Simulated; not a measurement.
## Ca₃Ti: from a trial structure to a relaxed crystal

These are results of DFT r2SCAN, scalar-relativistic, plane waves, PAW, not measurements. Cutoff 500 eV, Γ-centred k mesh, Gaussian smearing, no spin polarisation in the final step.

Ca₃Ti was placed on the A15 structure type (Pm-3n, No. 223), with Ti in place of Si, Ca in place of Cr, at a guessed volume.

```xyz
8
Lattice="5.9017 0.0000 0.0000 0.0000 5.9017 0.0000 0.0000 0.0000 5.9017" Properties=species:S:1:pos:R:3 pbc="T T T"
Ca    0.0000    2.9509    1.4754
Ca    0.0000    2.9509    4.4263
Ca    1.4754    0.0000    2.9509
Ca    4.4263    0.0000    2.9509
Ca    2.9509    4.4263    0.0000
Ca    2.9509    1.4754    0.0000
Ti    0.0000    0.0000    0.0000
Ti    2.9509    2.9509    2.9509
```

Cell and atoms relax at zero pressure; the relaxation can't lower the symmetry of the start. After a coarse first stage the cell is made exact in the group found at 0.06 Å.

The zero of energy is the elements' standard structures at the same level; no fitted shifts are applied.

(1) Which crystal results?

(2) What are its volume, energy, density and gap?

## Answers

(1) It keeps Pm-3n (No. 223). The result has the A15 structure. Conventional cell: a = 6.507 Å. Around Ca lie 2 Ca at 3.25 Å, 4 Ti at 3.64 Å and 8 Ca at 3.98 Å; around Ti lie 12 Ca at 3.64 Å.

```
Ca Ti
1.0
     6.50717    0.00000    0.00000
     0.00000    6.50717    0.00000
     0.00000    0.00000    6.50717
Ca Ti
6 2
Direct
  0.00000 0.50000 0.25000
  0.00000 0.50000 0.75000
  0.25000 0.00000 0.50000
  0.75000 0.00000 0.50000
  0.50000 0.75000 0.00000
  0.50000 0.25000 0.00000
  0.00000 0.00000 0.00000
  0.50000 0.50000 0.50000
```

(2) The volume per atom is 34.44 Å³. The density is 2.03 g/cm³, the energy over the elements is 0.62 eV/atom and the gap on the 6×6×6 mesh is 0 eV (a metal).

The final run used a 6×6×6 mesh on its 8-atom cell and 0.10 eV smearing. The k mesh leaves about 4 meV/atom of noise in metals. A structure relaxed within its symmetry needn't be a true minimum.

Cost: 3 runs of about 7.4 core-minutes in all, on AMD EPYC (Zen 3) (shared hosts).